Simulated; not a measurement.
TaGa2: before and after

Theory: DFT PBE, scalar-relativistic, plane waves, PAW. All cells share a 420 eV cutoff and Γ-centred k meshes spaced at most 0.3 Å⁻¹ (0.19 for metals, 2π included).

The start was the cubic Laves (C15) type (Fd-3m, No. 227), relaxed within its symmetry. A cell of 6 atoms (1 times the primitive one) was then disturbed at random, relaxed without symmetry and relaxed once more on a fine mesh. The k mesh leaves about 4 meV/atom of noise in metals. Spin–orbit coupling is left out.

Before:

```
Ta Ga
1.0
     0.00000    3.62353    3.62353
     3.62353    0.00000    3.62353
     3.62353    3.62353    0.00000
Ta Ga
2 4
Cartesian
  0.0000 0.0000 0.0000
  1.8118 1.8118 1.8118
  4.5294 4.5294 4.5294
  4.5294 2.7176 2.7176
  2.7176 2.7176 4.5294
  2.7176 4.5294 2.7176
```

After:

```cif
data_structure
_symmetry_space_group_name_H-M 'R32:H'
_symmetry_Int_Tables_number 155
_cell_length_a 5.0139
_cell_length_b 5.0139
_cell_length_c 13.8858
_cell_angle_alpha 90.000
_cell_angle_beta 90.000
_cell_angle_gamma 120.000
_cell_volume 302.31
loop_
_atom_site_label
_atom_site_type_symbol
_atom_site_symmetry_multiplicity
_atom_site_Wyckoff_symbol
_atom_site_fract_x
_atom_site_fract_y
_atom_site_fract_z
_atom_site_occupancy
Ta1 Ta 6 c 0.33333 0.66667 0.99164 1
Ga1 Ga 3 a 0.00000 0.00000 0.00000 1
Ga2 Ga 9 e 0.98084 0.64751 0.83333 1
```

Question: Is this a distortion of the same structure or a reconstruction, and what lowers the energy?

Answer: A reconstruction, from Fd-3m (No. 227) to R32 (No. 155). Each Ta has on average 3 Ta contacts in place of 4, shorter on average (3.14 → 2.90 Å); each Ga has on average 4.5 Ta contacts in place of 6, shorter on average (3.00 → 2.86 Å); each Ga has on average 7.5 Ga contacts in place of 6, longer on average (2.56 → 2.89 Å).

Question: What does it gain?

Answer: 241 meV/atom, with the volume going from 15.86 to 16.80 Å³/atom. Against the elements the energy goes from 0.06 to -0.18 eV/atom.

Cost: 4 runs of about 8.5 core-minutes in all, on Intel Xeon 6975P-C (Granite Rapids) (shared hosts).